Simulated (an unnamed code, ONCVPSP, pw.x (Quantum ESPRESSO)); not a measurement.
## Equation-of-state test of one ONCV potential (P (Z = 15))

- Element: phosphorus (P)
- Generator: ONCVPSP 4.0.1.1 (patched build)
- Type: optimised norm-conserving Vanderbilt (ONCV)
- Functional: PBEsol
- Relativity: scalar-relativistic
- Frozen core: [Ne]
- Valence charge: 5
- Reference configuration: 3s2 3p3
- Partial waves: 3s: rc 1.65 bohr, ncon 4, nbas 8, qcut 4.5 1/bohr, local; 3p: rc 1.65 bohr, ncon 4, nbas 8, qcut 4.3 1/bohr, 2 projectors, debl 3.3 Ha
- Local potential: the s channel
- Core correction: none

Crystal test: diamond P in pw.x 7.5, no spin, 9³ k-points, Fermi–Dirac smearing 0.01 Ry, cutoffs 80/320 Ry. The reference is all-electron LAPW (unnamed code) with the same functional, mesh and smearing; V0 and B0 come from Birch–Murnaghan fits to the pressures at five volumes. Errors are pseudo minus all-electron; Δ is the rms difference of the E(V) curves that follow from these fits, minima aligned, over ±6 % about the mean V0. Mesh and smearing are coarse, so the numbers serve the comparison and aren't converged zero-temperature values; the lattice is a test structure that the element need not adopt.

| V (Å³/atom) | P all-electron (GPa) | P pseudo (GPa) |
| --- | --- | --- |
| 18.573 | 2.39 | 15.00 |
| 19.061 | 1.03 | 12.49 |
| 19.550 | -0.20 | 10.22 |
| 20.039 | -1.32 | 8.16 |
| 20.527 | -2.35 | 6.30 |

All-electron: a0 = 5.380 Å (V0 = 19.47 Å³/atom), B0 = 47.6 GPa.

Pseudopotential: mean pressure error (GPa): +10.52. The pressure does not cross zero within the volumes sampled, so no fit is given. This is a poor potential for the solid.

Task: At the middle volume, how do free energy and pressure move when the wave cutoff is lowered (ecutrho kept at four times it)?

Result:

| cutoff (Ry) | shift of F (meV/atom) | shift of P (GPa) |
| --- | --- | --- |
| 36 | +12.2 | -0.21 |
| 48 | +6.3 | +0.01 |
| 64 | +2.8 | -0.08 |

The run at the middle volume (35 k-points, 7 iterations) took about 36 s on one core of a shared host (Neoverse-N1, 64 threads, 124 GiB, load 58).
